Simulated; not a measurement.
This LaAs structure is the end of a relaxation. The cell was found from a structure generator's guess, not taken from experiment.

Computed with an electronic-structure code, DFT PBE, scalar-relativistic, plane waves, PAW. Cutoff 420 eV, Γ-centred mesh, Gaussian smearing, no spin polarisation.

```
La As
1.0
     2.05384   -5.91698    0.00000
     2.05384    5.91698    0.00000
     0.00000    0.00000    4.63706
La As
2 2
Cartesian
  2.0538 4.4423 1.1593
  2.0538 -4.4423 3.4778
  2.0538 1.4169 1.1593
  2.0538 -1.4169 3.4778
```

The zero of energy is the elements' standard structures at the same level; no fitted shifts are applied.

Q: Find its symmetry and describe it.

A: Cmcm (No. 63). Conventional cell: a = 4.108 Å, b = 11.834 Å, c = 4.637 Å. La has 5 As at 3.03–3.10 Å and 2 As at 3.55 Å; As has 5 La at 3.03–3.10 Å and 2 La at 3.55 Å.

Q: How far does it lie from the elements in energy?

A: −1.39 eV/atom. It lies below the elements, which doesn't yet make it stable against other compounds or structures.

Q: Is it a metal?

A: There is no gap on the 12×12×10 mesh, but valence and conduction bands overlap by only 0.24 eV, so at this level it is a semimetal.

The last run used a 12×12×10 mesh (in the run's order of axes) for its 4-atom cell and Gaussian smearing of 0.10 eV. The zero gap may come from the functional, which often closes small gaps, or the cell may be a true semimetal. The reference form of As is held partly by dispersion forces, which this level lacks. Symmetry constrained the relaxation, so the result can be a saddle point.

Wall-clock times with 4 atoms in the input, where recorded: PBE single point, 7.9 s; PBE cell relaxation (2 runs), 50 s to 6.6 min each. They ran on one thread of Intel Xeon Platinum 8375C (Ice Lake). Launch command: `dft run input.yaml --threads 1 --pin off --max-ram 2560MiB --backend cpu --events-out ev --progress --plain --runs-dir out`. This isn't a like-for-like benchmark. The hosts were shared with other jobs. The program was a development build.
